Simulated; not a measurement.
All numbers below come from DFT PBE, scalar-relativistic, plane waves, PAW. All cells share a 420 eV cutoff and Γ-centred k meshes spaced at most about 0.3 Å⁻¹ (2π included). No spin polarisation in the final relaxations.

Temperature and zero-point effects are left out.

Two forms of AgBr were relaxed alike.

A.

```cif
data_structure
_symmetry_space_group_name_H-M 'Pmmn:1'
_symmetry_Int_Tables_number 59
_cell_length_a 4.4727
_cell_length_b 12.9833
_cell_length_c 6.8875
_cell_angle_alpha 90.000
_cell_angle_beta 90.000
_cell_angle_gamma 90.000
_cell_volume 399.95
loop_
_atom_site_label
_atom_site_type_symbol
_atom_site_symmetry_multiplicity
_atom_site_Wyckoff_symbol
_atom_site_fract_x
_atom_site_fract_y
_atom_site_fract_z
_atom_site_occupancy
Ag1 Ag 4 e 0.00000 0.62149 0.02517 1
Ag2 Ag 2 a 0.00000 0.00000 0.43193 1
Br1 Br 4 e 0.50000 0.66110 0.82147 1
Br2 Br 2 b 0.50000 0.00000 0.66005 1
```

B.

```cif
data_structure
_symmetry_space_group_name_H-M 'P4_12_12'
_symmetry_Int_Tables_number 92
_cell_length_a 7.6115
_cell_length_b 7.6115
_cell_length_c 4.1912
_cell_angle_alpha 90.000
_cell_angle_beta 90.000
_cell_angle_gamma 90.000
_cell_volume 242.81
loop_
_atom_site_label
_atom_site_type_symbol
_atom_site_symmetry_multiplicity
_atom_site_Wyckoff_symbol
_atom_site_fract_x
_atom_site_fract_y
_atom_site_fract_z
_atom_site_occupancy
Ag1 Ag 4 a 0.66701 0.66701 0.50000 1
Br1 Br 4 a 0.83162 0.83162 0.00000 1
```

Task: Which form is favoured at zero pressure, and by what margin per atom?

Result: A is lower, by 19 meV/atom. A has space group Pmmn (No. 59), 33.3 Å³/atom and a gap of 1.23 eV on its mesh; B has space group P4_12_12 (No. 92), 30.4 Å³/atom and a gap of 0.87 eV. Counting Br atoms around Ag (those within 1.25 times the shortest such distance or 1.15 times the sum of covalent radii; a plus sign parts nearer from farther groups; a slash parts the counts of unlike sites), A has Ag 3+1/4 and B has Ag 4. The lower one is the more open, so pressure narrows the difference. Both come from invented guesses. The part of the Crystallography Open Database at hand lists AgBr in space groups No. 11, 225; no cell shown has one of them.

Kohn–Sham gaps at this level usually fall short of measured ones. Cells relaxed within their symmetry can be saddle points.

Of two of the runs behind this (PBE cell relaxation; inputs of 8 to 12 atoms), the shorter needed 2.3 min of wall time and the longer 10 min, on one thread of Arm Neoverse V1. Launch command: `dft run input.yaml --threads 1 --pin off --max-ram 2560MiB --backend cpu --events-out ev --progress --plain --runs-dir out`. The hosts were shared, and the program was a development build.
